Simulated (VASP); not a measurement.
# Mg: screened Coulomb integrals in one shell of a free atom (constrained RPA), by potentials

Mg, atom in box, 1 atom in the cell.

| Potentials | Screened Coulomb integral, mean over all pairs of the shell (eV) | Time (s) |
|---|---|---|
| Mg_GW | 6.49 | 445 |
| Mg_sv_GW | 6.49 | 496 |

Limits: the atom sits in a small periodic box, whose images bear on all the integrals, and no larger one was tried; row 2: the cutoff lies under the usual one of these potentials, so the numbers hold a basis-set error.

## Input of the first row

INCAR.step1:
```
ENCUT = 420
PREC = Accurate
ISMEAR = -1
SIGMA = 0.1
LASPH = True
EDIFF = 1E-7
GGA = PE
ALGO = Normal
NELM = 150
LWAVE = True
LCHARG = False
```

INCAR.step2, as INCAR.step1 but for:
```
- ALGO = Normal
- NELM = 150
+ ALGO = Exact
+ NELM = 1
+ NBANDS = 151
+ LOPTICS = True
```

INCAR.step3:
```
ENCUT = 420
PREC = Accurate
ISMEAR = -1
SIGMA = 0.1
LASPH = True
GGA = PE
ALGO = CRPA
NBANDS = 152
ENCUTGW = 100
PRECFOCK = Fast
LOCALIZED_BASIS = BLOCH
LWAVE = False
LCHARG = False
NCRPA_BANDS = 1
NTARGET_STATES = 1
```

INCAR.step4, as INCAR.step3 but for:
```
- NCRPA_BANDS = 1
```

KPOINTS:
```
k-points
0
Gamma
  1 1 1
```

POSCAR:
```
Mg
1.0
    7.5000000000      0.0000000000      0.0000000000
    0.0000000000      7.5000000000      0.0000000000
    0.0000000000      0.0000000000      7.5000000000
Mg
1
Direct
    0.5000000000      0.5000000000      0.5000000000
```

Commands (each step's output is kept before the next begins):
```
cat potpaw_PBE.64/Mg_GW/POTCAR > POTCAR
cp INCAR.step1 INCAR
mpirun -np 4 vasp_std > vasp.out
cp INCAR.step2 INCAR
mpirun -np 4 vasp_std > vasp.out
cp INCAR.step3 INCAR
mpirun -np 4 vasp_std > vasp.out
rm WFULL*.tmp
cp INCAR.step4 INCAR
mpirun -np 4 vasp_std > vasp.out
```

Changes of the last row against the first:
```
(step 2)
- NBANDS = 151
+ NBANDS = 155
(step 3)
- NBANDS = 152
- NCRPA_BANDS = 1
- NTARGET_STATES = 1
+ NBANDS = 156
+ NCRPA_BANDS = 5
+ NTARGET_STATES = 5
(step 4)
- NBANDS = 152
- NTARGET_STATES = 1
+ NBANDS = 156
+ NTARGET_STATES = 5
- cat potpaw_PBE.64/Mg_GW/POTCAR > POTCAR
+ cat potpaw_PBE.64/Mg_sv_GW/POTCAR > POTCAR
```

VASP 6.6.1 took 445 s on 4 cores (Intel Xeon Platinum 8259CL @ 2.50GHz (Skylake/Cascade Lake)), a shared host.
